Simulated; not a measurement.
GaBSb2 as one 8-atom ordering on the zincblende lattice, 8 atoms and 92 valence electrons in a cell of about 183 Å³, was run 7 times, each time on 4 threads of Intel(R) Xeon(R) Processor @ 2.50GHz (Skylake/Cascade Lake), on a shared host. The times are single readings and vary with the host's load.

| run | k mesh | irreducible k | cutoff (eV) | plane waves | bands | SCF iterations | wall time | peak host memory (GiB) |
| --- | --- | --- | --- | --- | --- | --- | --- | --- |
| relaxation, PBE | 6×6×6 | 30 | 420 | 3667 | 56 | 40 | 62 s | 0.72 |
| relaxation, r2SCAN | 6×6×6 | 30 | 500 | 4653 | 56 | 36 | 2.4 min | 1.3 |
| bands, PBE | 6×6×6 | 30 | 420 | 3651 | 52 | 8 | 28 s | 0.88 |
| single point, r2SCAN | 6×6×6 | 30 | 500 | 4653 | 52 | 7 | 30 s | 1.2 |
| single point, HSE06 | 4×4×4 | 13 | 420 | 3651 | 52 | 18 | 8.5 min | 3.9 |
| single point, PBE+SOC | 6×6×6 | 30 | 420 | 3651 | 104 | 9 | 110 s | 2.4 |
| single point, PBE0 | 4×4×4 | 13 | 420 | 3651 | 52 | 20 | 10 min | 3.9 |

The slowest run (single point, PBE0) took about 22 times as long as the quickest (bands, PBE).

Only the levels marked +SOC include spin-orbit coupling.
